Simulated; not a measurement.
ZnP:

```
CELL_PARAMETERS angstrom
3.41939 0.00000 0.00000
0.00000 3.41939 0.00000
0.00000 0.00000 3.41939
ATOMIC_POSITIONS crystal
Zn 0.00000 0.00000 0.00000
P 0.50000 0.50000 0.50000
```

The cell was built by a generator and needn't be a form met in nature.

Base run:

- Program: an electronic-structure code
- Functional: PBEsol
- Potentials or basis: built-in PAW
- Cutoff: 420 eV (not typed: the program's choice for these potentials)
- k mesh: 8 × 8 × 8
- Occupations: fermi-dirac, width 0.05 eV
- Spin: no spin polarisation

Its results: band gap on the k mesh none (metal or under the smearing width); pressure -14.8 GPa.

Task: After a change of settings the same cell gave: band gap on the k mesh none (metal or under the smearing width); pressure -6.6 GPa. Which change was it?
A. functional from PBEsol to RPBE
B. functional from PBEsol to LDA
C. functional from PBEsol to r2SCAN; cutoff from 420 eV (not typed: the program's choice for these potentials) to 500 eV (not typed: the program's choice for these potentials)
D. functional from PBEsol to BLYP

Result: D.

BLYP binds less tightly than PBEsol, so the same cell stands under more pressure.

Caveats: the PAW data sets come from PBE, with cores solved anew for the run's functional, which leaves a small shift of forces and pressure.

Time and hardware: 7 timed runs behind this (inputs of 2 atoms) took 1.2 to 3.4 s of wall time each (median 1.4 s), on 2 threads of Arm Neoverse V2. For example: PBE band structure, 1.2 s; BLYP band structure, 1.4 s; RPBE band structure, 1.4 s; r2SCAN band structure, 3.4 s. Each time covers all that its run computed. The hosts were shared with other jobs. The program was a development build.
